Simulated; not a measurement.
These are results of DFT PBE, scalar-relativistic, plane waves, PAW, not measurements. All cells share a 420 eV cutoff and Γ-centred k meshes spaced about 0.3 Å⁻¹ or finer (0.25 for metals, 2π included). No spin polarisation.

These are static total energies at zero pressure.

Two forms of Al5Cu3 were relaxed alike.

A.

```
CELL_PARAMETERS angstrom
2.81420 0.00000 0.00000
0.00000 2.81420 0.00000
0.00000 0.00000 14.41609
ATOMIC_POSITIONS crystal
Al 0.00000 0.00000 0.85457
Al 0.00000 0.00000 0.14543
Al 0.00000 0.00000 0.38155
Al 0.00000 0.00000 0.61845
Al 0.50000 0.50000 0.00000
Cu 0.50000 0.50000 0.26388
Cu 0.50000 0.50000 0.50000
Cu 0.50000 0.50000 0.73613
```

B.

```
CELL_PARAMETERS angstrom
3.91667 0.00000 0.00000
0.00000 3.91667 0.00000
0.00000 0.00000 7.53144
ATOMIC_POSITIONS crystal
Al 0.00000 0.50000 0.26623
Al 0.00000 0.50000 0.73377
Al 0.50000 0.00000 0.26623
Al 0.50000 0.00000 0.73377
Al 0.00000 0.00000 0.00000
Cu 0.00000 0.00000 0.50000
Cu 0.50000 0.50000 0.00000
Cu 0.50000 0.50000 0.50000
```

Problem. Which placement of the atoms is lower in energy, and by how much?

Solution. A is lower, by 34 meV/atom. The two share one framework of sites and differ in which element sits where. A has Al and Cu ordered on fcc sites, space group P4/mmm (No. 123), 14.3 Å³/atom and no gap on its mesh; B has Al and Cu ordered on fcc sites, space group P4/mmm (No. 123), 14.4 Å³/atom and no gap. Counting all near atoms (those within 1.25 times the shortest distance at each site), A and B both have Al 12, Cu 12. Both come from trial cells of a structure search, whose lowest cell (R-3m, 15.4 Å³/atom) lies 69 meV/atom below the lower of the two.

With atoms moved at random, A came back. B had no clear such test and can be a saddle point.

Cost: 3 of the runs behind this (PBE cell relaxation; inputs of 8 atoms) took 71 s to 4.4 min of wall time each, on one thread of Arm Neoverse V2. Launch command: `dft run input.yaml --threads 1 --pin off --max-ram 2560MiB --backend cpu --events-out ev --progress --plain --runs-dir out`. The hosts were shared with other jobs. The program was a development build.
